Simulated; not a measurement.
The structure comes from a relaxation in the same program, started in the rocksalt type, and has space group Fm-3m. Whether it is a known phase or the ground state wasn't checked.

MnN: DFT, PBE, all-electron LAPW, scalar-relativistic.

Command: `dft run input.yaml --threads 1 --pin off --max-ram 3072MiB --backend cpu --events-out ev --progress --plain --runs-dir out` The run took about 27 s on 1 thread of a shared machine.

```yaml
crystal:
  lattice:
    - [0.0, 2.0533655368, 2.0533655368]
    - [2.0533655368, 0.0, 2.0533655368]
    - [2.0533655368, 2.0533655368, 0.0]
  atoms:
    - { symbol: Mn, position: [0.0, 0.0, 0.0], spin: 4.0 }
    - { symbol: "N", position: [0.5, 0.5, 0.5] }
magnetization:
  spin_polarized: true
kpoints:
  mp_grid: { grid: [14, 14, 14] }
  band_path:
    path:
      - [0.0, 0.0, 0.0]
      - [0.5, 0.0, 0.5]
      - [0.625, 0.25, 0.625]
      - [0.375, 0.375, 0.75]
      - [0.0, 0.0, 0.0]
      - [0.5, 0.5, 0.5]
      - [0.5, 0.25, 0.75]
      - [0.5, 0.0, 0.5]
    npoints: 14
scf:
  occupations: { method: fermi_dirac, width: 0.05 }
hamiltonian:
  xc: pbe
  pseudopotentials: { kind: all_electron, lapw: { basis_error: 0.00025 } }
output:
  forces: true
  stress: true
  eigenvalues: true
  populations: true
  dos: { projected: true, de: 0.2, e_range: [-14, 8] }
```

Output:

```
Mn: projections on atomic orbitals take those of the free atom 1s2 2s2 2p6 3s2 3p6 3d5 4s2, of charge +0.00 (hamiltonian.pseudopotentials.projection_atoms)
N: projections on atomic orbitals take those of the free atom 1s2 2s2 2p3, of charge +0.00 (hamiltonian.pseudopotentials.projection_atoms)
LAPW: plane waves up to 10.633 Å⁻¹, error target 2.5e-4 eV per atom; small_component_spin mean_spin; N in spheres of 0.921 Å, 7 of its electrons in bands, Dirac shells []; Mn in spheres of 1.133 Å, 15 of its electrons in bands, Dirac shells []
Engine: dft
Pseudopotentials: kind: all_electron
Pseudopotential: Mn, LAPW, valence charge 15, Koelling and Harmon's equation, gaussian nucleus
Pseudopotential: N, LAPW, valence charge 7, Koelling and Harmon's equation, gaussian nucleus
Functional definition: PBE
  parameter kappa = 0.804
  parameter beta = 0.06672455060314922
  exchange = pbe_x(kappa = kappa, mu = beta*pi^2/3)
  correlation = pbe_c(beta = beta)
Crystal: 2 atoms, lattice volume = 17.315 Å³
Basis set: ecut = 430.79331466313334 eV, 339 PW (Γ), exchange–correlation at level 2
Bands: 17, of which v1, the nominal top of the filled ones, is band 11 counted from 1 (10 counted from 0)
Symmetry: 48 space group operations
Space group: Fm-3m (ITA 225), of the structure as read, at distance tolerance 2.6e-5 Å
Magnetic group: BNS 225.116 (UNI 1618), of the structure as read, at distance tolerance 2.6e-5 Å
k-points: 104 of 2744
Non-local potential: Mn, projectors of the file, none
Non-local potential: N, projectors of the file, none
Initial density: superposition of atomic densities (chi_scale 0.1, normalization cell, long waves kept (reshape's long-wave potential 0.00 eV rms))
Starting moments: Σ|m| = 4 μB on 1 of 2 sites
Initial wavefunctions: plane waves of lowest kinetic energy (no species holds an atomic orbital)
Functional: x = pbe(κ = 0.804, μ = 0.2195149727645171), c = pbe(β = 0.06672455060314922)
iter 1 solved again at ethr=1.04e-2 eV; its pass at ethr=1.00e-1 eV (dr2=2.28e0 eV) is discarded
SCF iter   1: F=—  HF=-33019.265865 eV  |F-HF|=—  |Δ(HF+E_count)|=         —  Δρ=6.71e-2 (↑6.71e-2 ↓5.33e-2)  dr2=2.28e0  dr2_m=9.86e-2  M=3.306 μB ∫|m|=3.309 μB  β_m=0.30  ethr=1.04e-2  ⟨swp⟩=2.0  Hψ=23622  notcnv=0
Mixer restart at iter 1: flushing history
preconditioner: auto → none  [metal: Δε(μ)=0.016 eV  Ē_g=13.278 eV  σ=0.050 eV  W_gap=0.08  n_scr=8 (ndim 8)  ℏωp=30.9 eV  f_vac=0.000  D(μ)=1.21/eV (n_scr^D=14)  sad-step TF]
SCF iter   2: F=—  HF=-33018.699324 eV  |F-HF|=—  |Δ(HF+E_count)|=   5.67e-1  Δρ=3.55e-2 (↑3.55e-2 ↓2.77e-2)  dr2=4.39e-1  dr2_m=7.05e-2  M=3.200 μB ∫|m|=3.205 μB  β_m=0.38  ethr=1.04e-2  ⟨swp⟩=2.0  Hψ=10609  notcnv=0
SCF iter   3: F=—  HF=-33018.651470 eV  |F-HF|=—  |Δ(HF+E_count)|=   4.79e-2  Δρ=2.22e-2 (↑2.22e-2 ↓1.70e-2)  dr2=7.08e-2  dr2_m=4.76e-2  M=3.045 μB ∫|m|=3.051 μB  β_m=0.69  ethr=2.00e-3  ⟨swp⟩=2.0  Hψ=10816  notcnv=0
iter 4 solved again at ethr=2.06e-5 eV; its pass at ethr=3.22e-4 eV (dr2=4.53e-3 eV) is discarded
SCF iter   4: F=—  HF=-33018.669163 eV  |F-HF|=—  |Δ(HF+E_count)|=   1.77e-2  Δρ=5.81e-3 (↑5.81e-3 ↓5.26e-3)  dr2=4.53e-3  dr2_m=3.81e-3  M=2.916 μB ∫|m|=2.926 μB  β_m=0.78  ethr=2.06e-5  ⟨swp⟩=2.0  Hψ=17455  notcnv=0
SCF iter   5: F=—  HF=-33018.669847 eV  |F-HF|=—  |Δ(HF+E_count)|=         —  Δρ=1.37e-3 (↑1.37e-3 ↓1.10e-3)  dr2=2.49e-4  dr2_m=1.69e-4  M=2.820 μB ∫|m|=2.832 μB  β_m=0.84  ethr=2.06e-5  ⟨swp⟩=2.4  Hψ=10002  notcnv=0
the basis was enlarged: its passes take 1.8 MiB over the memory plan, 2 of 2 planned eigensolver slots
SCF iter   6: F=—  HF=-33018.669222 eV  |F-HF|=—  |Δ(HF+E_count)|=   6.25e-4  Δρ=2.57e-4 (↑2.57e-4 ↓1.12e-4)  dr2=4.64e-6  dr2_m=4.83e-6  M=2.822 μB ∫|m|=2.832 μB  β_m=0.92  ethr=1.13e-6  ⟨swp⟩=2.5  Hψ=9851  notcnv=0
SCF iter   7: F=—  HF=-33018.669224 eV  |F-HF|=—  |Δ(HF+E_count)|=   2.17e-6  Δρ=2.32e-5 (↑2.32e-5 ↓1.77e-5)  dr2=2.49e-8  dr2_m=6.05e-8  M=2.820 μB ∫|m|=2.831 μB  β_m=0.96  ethr=2.11e-8  ⟨swp⟩=2.5  Hψ=9916  notcnv=0
SCF iter   8: F=-33018.669224 eV  HF=-33018.669224 eV  |F-HF|=8.67e-8  |Δ(HF+E_count)|=   1.30e-7  Δρ=7.21e-6 (↑7.21e-6 ↓6.23e-6)  dr2=3.04e-8  dr2_m=4.69e-10  M=2.820 μB ∫|m|=2.831 μB  ethr=1.13e-10  ⟨swp⟩=3.0  Hψ=10929  notcnv=0
SCF 1 converged in 8 iterations: F = -33018.669224 eV  dr2 = 3.04e-8
NSCF: frozen V_eff on 99 k-points
SCF converged after 8 iterations
Magnetization: 2.8201 μB (12.4100 up, 9.5900 down)
Absolute magnetization: 2.8308 μB (∫|ρ↑−ρ↓|)
Spin contamination: 0.0300 ħ² per cell (⟨S²⟩ above its minimum at these occupations)
Per-site moments (μB) at R_I (Å): [(2.6884289381750026, 1.132801384530609), (0.051751712362202884, 0.9205641216718601)]
Free energy (F): -33018.669224 eV
Harris-Foulkes:  -33018.669224 eV  (|F-HF|=8.67e-8)
Internal energy: -33018.657548 eV  (E = F + TS)
E sigma→0 (E₀):  -33018.663386 eV
Entropy (-TS):   -0.011676 eV (-5.838 meV/atom)
Fermi energy:    17.879308 eV
--- Per-component energies (eV) ---
  E_band       = -886.442258
  E_kinetic    = 33414.913515
  E_xc         = -1611.878790
  E_electrostatic = -64821.692273  (all electrons and nuclei)
  E_smearing   = -0.011676  (= −TS)
  E_closure    = 0.000000  (closes the sum)
  E_atoms      = -33000.478835  (free atoms, spherical and without spin; not in F)
  Σ components = -33018.669224   (vs F -33018.669224, Δ=0.00e0)
  Basis errors (estimates in eV, not in F): energy 1.0e-4 per atom: plane waves 8.7e-5 (4.8e-5 summed), levels above the bands 2.4e-124, relativity 6.1e-9, radial functions 1.2e-5, core shells 2.9e-7; eigenvalues (radial functions only) 1.2e-6; not estimated: angular momenta, meshes, grids; target (lapw.basis_error) 2.5e-4; muffin-tin radii N 0.921 Å, Mn 1.133 Å
--- Forces (eV/Å), atoms counted from 1 ---
  atom   1  Mn    -0.00000000    -0.00000000     0.00000000
  atom   2  N      0.00000000    -0.00000000    -0.00000000
  max |Σ_I F_I| component: 1.38e-30 eV/Å
--- Stress (GPa, compression-positive) ---
       -0.145965       0.000000       0.000000
        0.000000      -0.145965       0.000000
        0.000000       0.000000      -0.145965
  P = ⅓ Tr σ = -0.1460 GPa (-1.460 kbar)
--- Band table (eV; the first three rows and the last of 208) ---
  k-point 0 ↑: bands = ["-359.6168", "-63.6423", "-32.3047", "-32.3047", "-32.3047", "-0.0587", "14.4795", "14.4795", "14.4795", "15.4737", "15.4737", "16.1533", "16.1533", "16.1533", "23.5178", "33.3282", "36.4377"]
  k-point 1 ↑: bands = ["-359.6168", "-63.6412", "-32.3130", "-32.3056", "-32.3056", "0.0398", "14.1879", "14.4030", "14.4030", "14.9531", "14.9531", "16.1175", "16.8573", "16.8573", "23.8124", "32.8178", "36.3605"]
  k-point 2 ↑: bands = ["-359.6168", "-63.6383", "-32.3364", "-32.3084", "-32.3084", "0.3275", "13.3739", "13.8078", "13.8078", "14.8761", "14.8761", "16.1084", "17.8348", "17.8348", "24.5108", "31.7611", "35.9773"]
  k-point 103 ↓: bands = ["-359.5729", "-60.5855", "-29.4721", "-29.4490", "-29.4107", "2.7819", "11.7220", "12.2277", "12.5896", "18.1928", "18.8808", "19.4233", "19.6431", "20.2538", "29.8984", "30.3792", "30.3998"]
--- Löwdin populations: 2 sites ---
  site symbol       q [e]    m [muB]
     0     Mn     23.9425     2.7579
     1      N      7.9683     0.0658
  spilling = 0.002786 (of n_electrons = 32.000000)
```

populations.tsv:

```
# site	symbol	l	j	q_up	q_dn
# orbitals = lowdin
# n_electrons = 32.000000
# spilling = 0.002786
# projection_atom_Mn: 1s2 2s2 2p6 3s2 3p6 3d5 4s2
# projection_atom_N: 1s2 2s2 2p3
0	Mn	0_1S	-	0.999991	0.999991
0	Mn	0_2S	-	0.999518	0.999523
0	Mn	0_3S	-	0.986962	0.987311
0	Mn	0_4S	-	0.247207	0.220617
0	Mn	1_2P	-	2.999994	2.999994
0	Mn	1_3P	-	2.997868	2.997689
0	Mn	2_3D	-	4.118646	1.387198
1	N	0_1S	-	0.998966	0.998823
1	N	0_2S	-	0.832855	0.814042
1	N	1_2P	-	2.185274	2.138389
```

The magnetic state is the one reached from the start moments; no search over orders was made, so it needn't be the ground state.
